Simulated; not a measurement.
A crystal relaxed with r2SCAN in a plane-wave code has space group C2/m (No. 12) and a = 14.422 Å, b = 3.466 Å, c = 8.680 Å, β = 101.4°.

| atom | site | x | y | z |
| --- | --- | --- | --- | --- |
| La | 4i | 0.6337 | 0.0000 | 0.4864 |
| Lu | 4i | 0.5302 | 0.5000 | 0.8262 |
| Lu | 4i | 0.6915 | 0.0000 | 0.1296 |
| Xx | 4i | 0.6240 | 0.5000 | 0.2609 |
| Xx | 4i | 0.8253 | 0.0000 | 0.0350 |
| Xx | 4i | 0.7839 | 0.0000 | 0.3657 |
| Xx | 4i | 0.9689 | 0.5000 | 0.3266 |
| Xx | 2b | 0.0000 | 0.5000 | 0.0000 |

r2SCAN gives an indirect gap of 3.64 eV, from Γ to Y₂; the least direct gap is 3.71 eV at Y₂–Γ (0.25 of the way from Y₂). HSE06 gives an indirect gap of 4.79 eV, from Γ to Y₂; the least direct gap is 4.92 eV at Γ. The PBE gap is indirect, 3.22 eV (Γ to Y₂), below the direct gap of 3.28 eV at Γ. Meshes: r2SCAN 8×8×4, HSE06 4×4×2, PBE 8×8×4. r2SCAN's ε∞ is 4.1, 4.3 and 4.3 along x, y and z.

Question: Which element is Xx?
A. Te
B. Se
C. S
D. O

Answer: D. Xx is O: a 15-atom cell of La₂Lu₄O₉ built on the B-type structure (relaxed group C2/m). Around La lie 7 O at 2.34–2.60 Å; around Lu lie 6 O at 2.18–2.39 Å; around Lu lie 7 O at 2.21–2.77 Å; around O lie 3 Lu at 2.20–2.38 Å and 2 La at 2.60 Å; around O lie 4 Lu at 2.19–2.24 Å; around O lie 1 Lu at 2.21 Å and 3 La at 2.34–2.59 Å; around O lie 2 Lu at 2.18 Å and 2 La at 2.40–2.50 Å; around O lie 6 Lu at 2.39–2.77 Å.

The cell comes from a prototype generator: it can be a known phase or a hypothetical one. Spin polarisation is off.

The runs are scalar-relativistic, without spin-orbit coupling.

The meshes of the hybrids are coarse, so their gaps aren't converged to the digits shown.

For a response run the program warns that the ground state's bands aren't all converged, so ε∞ carries an extra error.

Time and hardware: 7 timed runs behind this (inputs of 15 atoms) took 12 s to 5.3 min of wall time each (median 86 s), on one NVIDIA H100 GPU, with 2 threads of AMD EPYC 7R13 (Zen 3). For example: PBE band structure, 12 s; r2SCAN single point, 23 s; r2SCAN relaxation, 66 s; PBE relaxation, 86 s; HSE06 single point, 2 min. The times give a sense of scale, and aren't a controlled comparison. The hosts were shared, so the times are rough. The program was a development build.
